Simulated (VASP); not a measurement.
PW, 4 atoms in the cell. The structure is hexagonal, space group P6_3/mmc (No. 194). Conventional cell: a = 3.056 Å, b = 3.056 Å, c = 7.209 Å, α = 90.00°, β = 90.00°, γ = 120.00°. P (site symmetry -3m) has 6 W at 2.52 Å as nearest neighbours. Around W (site symmetry -6m2) lie 6 P at 2.52 Å. The cell was built by a generator and needn't be a form met in nature.

- Program: VASP 6.6.1
- Task: single point
- Functional: PBE
- Potentials or basis: VASP PAW PBE potentials, release 64 (P, W_sv)
- Cutoff: 520 eV
- k mesh: 15 × 15 × 6
- Occupations: gaussian, width 0.1 eV
- Spin: no spin polarisation
- Dipole correction: no
- Further INCAR settings: ALGO = Fast; EDIFF = 1e-07; NBANDS = 27

Potentials or basis: VASP PAW PBE potentials, release 64 (P, W_sv).

Run with:

```sh
$ cat potpaw_PBE.64/P/POTCAR potpaw_PBE.64/W_sv/POTCAR > POTCAR
$ mpirun -np 1 vasp_std > vasp.out
```

Hardware: 1 thread of Intel(R) Xeon(R) 6975P-C (Granite Rapids), on a shared host.

Q: Estimate the wall time of this run.

A: Wall time 73 s on 1 thread of Intel(R) Xeon(R) 6975P-C (Granite Rapids), on a shared host, peak memory 0.27 GiB. Counts: scf iterations 16, k points 108.
